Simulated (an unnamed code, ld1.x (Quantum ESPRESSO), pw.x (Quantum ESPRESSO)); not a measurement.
## From atom to crystal: TM potential for C (Z = 6)

C, norm-conserving Troullier–Martins (Kleinman–Bylander form), made with ld1.x (Quantum ESPRESSO) 7.5 (LDA (PW92), scalar-relativistic). Core [He], reference 2s2 2p2. Waves: 2s (bound): rc 1.20 bohr; 2p (bound): rc 3.05 bohr; 3d channel at 0.2 Ry: rc 2.30 bohr. Local part: the d channel. Core correction: Bessel-smoothed model core inside 1.20 bohr.

Atomic tests: cutoffs needed: 35 Ry and 90 Ry (the cutoffs (Ry, on a coarse ladder) from which the occupation-weighted sum of valence levels, in a spherical-Bessel basis at the reference potential, stays within 10 and 1 mRy of its value at 400 Ry); ghost test: no extra level below or beside the all-electron valence levels (s, p, d, f tested) (spherical-Bessel basis up to 400 Ry, 20 bohr box); configuration tests: 1 of 9 tests not solved or not reliable.

Crystal test: fcc C in pw.x 7.5, no spin, 18³ k-points, Fermi–Dirac smearing 0.01 Ry, cutoffs 110/440 Ry. The reference is all-electron LAPW (unnamed code) with the same functional, mesh and smearing; V0 and B0 come from Birch–Murnaghan fits to the pressures at five volumes. Errors are pseudo minus all-electron; Δ is the rms difference of the E(V) curves that follow from these fits, minima aligned, over ±6 % about the mean V0. Mesh and smearing are coarse, so the numbers serve the comparison and aren't converged zero-temperature values; the lattice is a test structure that the element need not adopt.

| V (Å³/atom) | P all-electron (GPa) | P pseudo (GPa) |
| --- | --- | --- |
| 6.669 | 5.47 | 14.74 |
| 6.845 | 0.53 | 9.84 |
| 7.020 | -3.87 | 5.35 |
| 7.196 | -7.78 | 1.27 |
| 7.371 | -11.27 | -2.44 |

All-electron: a0 = 3.017 Å (V0 = 6.86 Å³/atom), B0 = 179.7 GPa.

Pseudopotential: mean pressure error (GPa): +9.14; a0 (Å): 3.073; a0 error (%): +1.86; B0 error (%): -13.2; Δ (meV/atom): 14.0. The largest radius (3.05 bohr) exceeds half the bond length (2.03 bohr), so the spheres overlap, which is one possible source of error among others. This is a poor potential for the solid. Atomic configuration tests: 1 of 9 tests not solved or not reliable.

**Question.** At the middle volume, how do free energy and pressure move when the wave cutoff is lowered (ecutrho kept at four times it)?

**Answer.**

```tsv
cutoff (Ry)	shift of F (meV/atom)	shift of P (GPa)
50	+47.0	-0.19
66	+30.7	-1.61
88	+4.9	-0.77
```

The run at the middle volume (195 k-points, 5 iterations) took about 12 s on one core of a shared host (Neoverse-V2, 96 threads, 742 GiB, load 47).
